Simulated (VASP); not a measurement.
# Pd: convergence, density of states

Pd, P6_3/mmc (no. 194), 2 atoms in the cell. PBE; PAW potentials Pd (PBE set). VASP 6.6.1.

Wanted: density of states by 0.5 eV bins within 4 %; centre of the states within 12 eV below the valence top within 0.01 eV; states at the Fermi level within 4 %.

What the run is for: density of states.

Centre of the states within 12 eV below the valence top: counted from the Fermi level.

POSCAR:
```
Pd
1.0
    2.7836650458      0.0000000000      0.0000000000
   -1.3918325229      2.4107246453      0.0000000000
    0.0000000000      0.0000000000      4.6288930000
Pd
2
Direct
    0.3333333333      0.6666666667      0.2500000000
    0.6666666667      0.3333333333      0.7500000000
```

The series start from Plane-wave cutoff (eV): 290; k-point mesh: 15 × 15 × 8; Energy points (NEDOS): 2001; Occupations for the DOS: ISMEAR=-5; Precision mode (PREC): Accurate; Electronic threshold (eV): 1e-6. Each series keeps the choices made before it, and each single choice may use up half of a tolerance. Times cover all steps of a run.

## Plane-wave cutoff (eV)

| Plane-wave cutoff (eV) | Density of states by 0.5 eV bins, largest deviation against the largest value | Centre of the states within 12 eV below the valence top (eV) | States at the Fermi level (states/eV/atom) | Time (s) |
|---|---|---|---|---|
| 200 | 7.7 % | -2.328 | 3.303 | 16 |
| 250 | 0.23 % | -2.380 | 3.139 | 17 |
| 290 | 0.46 % | -2.381 | 3.148 | 19 |
| 320 | 0.27 % | -2.380 | 3.149 | 21 |
| 400 | 0.043 % | -2.379 | 3.148 | 34 |
| 500 (reference) | 0 % | -2.379 | 3.149 | 42 |

Chosen: 250, the loosest value from which every tighter one stays within half of the tolerance.

## k-point mesh

| k-point mesh | Density of states by 0.5 eV bins, largest deviation against the largest value | Centre of the states within 12 eV below the valence top (eV) | States at the Fermi level (states/eV/atom) |
|---|---|---|---|
| 6 × 6 × 4 | 15 % | -2.367 | 2.534 |
| 8 × 8 × 4 | 12 % | -2.393 | 3.165 |
| 10 × 10 × 5 | 5.7 % | -2.387 | 2.767 |
| 12 × 12 × 7 | 3.4 % | -2.383 | 2.869 |
| 15 × 15 × 8 | 2.3 % | -2.380 | 3.139 |
| 18 × 18 × 10 | 1.1 % | -2.384 | 3.105 |
| 22 × 22 × 12 | 0.65 % | -2.386 | 3.232 |
| 27 × 27 × 14 | 0.53 % | -2.387 | 3.186 |
| 33 × 33 × 17 (reference) | 0 % | -2.387 | 3.13 |

Chosen: 27 × 27 × 14.

## Energy points (NEDOS)

| Energy points (NEDOS) | Density of states by 0.5 eV bins, largest deviation against the largest value | Centre of the states within 12 eV below the valence top (eV) | States at the Fermi level (states/eV/atom) | Time (s) |
|---|---|---|---|---|
| 301 | 6.5 % | -2.357 | 3.499 | 42 |
| 501 | 3 % | -2.369 | 3.145 | 40 |
| 1001 | 1.1 % | -2.382 | 3.164 | 41 |
| 2001 | 0.85 % | -2.387 | 3.186 | 42 |
| 4001 (reference) | 0 % | -2.390 | 3.198 | 42 |

Chosen: 2001.

## Occupations for the DOS

| Occupations for the DOS | Density of states by 0.5 eV bins, largest deviation against the largest value | Centre of the states within 12 eV below the valence top (eV) | States at the Fermi level (states/eV/atom) |
|---|---|---|---|
| ISMEAR=-5 | 0 % | -2.387 | 3.186 |
| ISMEAR=-4 | 0 % | -2.387 | 3.186 |
| ISMEAR=0 SIGMA=0.05 | 1.3 % | -2.387 | 3.126 |
| ISMEAR=0 SIGMA=0.1 | 2 % | -2.395 | 2.937 |
| ISMEAR=-15 SIGMA=0.025 | 0.4 % | -2.389 | 3.186 |
| ISMEAR=1 SIGMA=0.1 | 1.4 % | -2.386 | 3.118 |

Chosen: ISMEAR=-5.

## Precision mode (PREC)

| Precision mode (PREC) | Density of states by 0.5 eV bins, largest deviation against the largest value | Centre of the states within 12 eV below the valence top (eV) | States at the Fermi level (states/eV/atom) | Time (s) |
|---|---|---|---|---|
| Normal | 0.048 % | -2.387 | 3.188 | 34 |
| Accurate (reference) | 0 % | -2.387 | 3.186 | 42 |

Chosen: Normal.

## Electronic threshold (eV)

| Electronic threshold (eV) | Density of states by 0.5 eV bins, largest deviation against the largest value | Centre of the states within 12 eV below the valence top (eV) | States at the Fermi level (states/eV/atom) | Time (s) |
|---|---|---|---|---|
| 0.001 | 0.037 % | -2.388 | 3.191 | 28 |
| 0.0001 | 0.037 % | -2.388 | 3.191 | 30 |
| 1e-5 | 0.055 % | -2.386 | 3.187 | 30 |
| 1e-6 (reference) | 0 % | -2.387 | 3.188 | 34 |

Chosen: 0.001.

## All choices together

| Input | Density of states by 0.5 eV bins, largest deviation against the largest value | Centre of the states within 12 eV below the valence top (eV) | States at the Fermi level (states/eV/atom) | Time (s) |
|---|---|---|---|---|
| the program's defaults in the DOS step but for cutoff and precision (naive) | 14 % | -2.389 | 2.298 | 11 |
| chosen settings | 1.2 % | -2.388 | 3.191 | 28 |
| reference settings throughout | 0 % | -2.384 | 3.112 | 181 |

The tolerance is met.

## The input

INCAR.step1:
```
  GGA = PE
  ISMEAR = 1
  SIGMA = 0.1
  LWAVE = False
  LCHARG = True
  NBANDS = 26
  PREC = Normal
  LASPH = True
  LREAL = False
  ALGO = Normal
  EDIFF = 0.001
  NELM = 120
  GGA_COMPAT = False
  ENCUT = 250
  LMAXMIX = 4
```

INCAR.step2, as INCAR.step1 but for:
```
- ISMEAR = 1
- SIGMA = 0.1
- LCHARG = True
+ ISMEAR = -5
+ LCHARG = False
+ NEDOS = 2001
+ LORBIT = 11
+ EMIN = -8.0706
+ EMAX = 16.9294
+ ICHARG = 11
```

KPOINTS.step1:
```
k-points
0
Gamma
  12 12 7
```

KPOINTS.step2:
```
Automatic mesh
0
Gamma
  27 27 14
  0 0 0
```

Commands (each step's output is kept before the next begins):
```
cat potpaw_PBE.64/Pd/POTCAR > POTCAR
cp INCAR.step1 INCAR
cp KPOINTS.step1 KPOINTS
mpirun -np 1 vasp_std > vasp.out
cp INCAR.step2 INCAR
cp KPOINTS.step2 KPOINTS
mpirun -np 1 vasp_std > vasp.out
```

The chosen input took VASP 6.6.1 28 s on 1 core (Intel Xeon 6975P-C (Granite Rapids)), a shared host.

## An input that fails: broadening that wipes out the structure

It runs to its end, but against the unchanged starting input it is off by 28 % in the density of states by 0.5 eV bins, 0.148 eV in the centre of the states within 12 eV below the valence top, 49 % in the states at the Fermi level.

Changes against the starting input:
```
(step 2)
- ISMEAR = -5
- NELM = 120
+ ISMEAR = 0
+ NELM = 79
+ SIGMA = 0.5
```
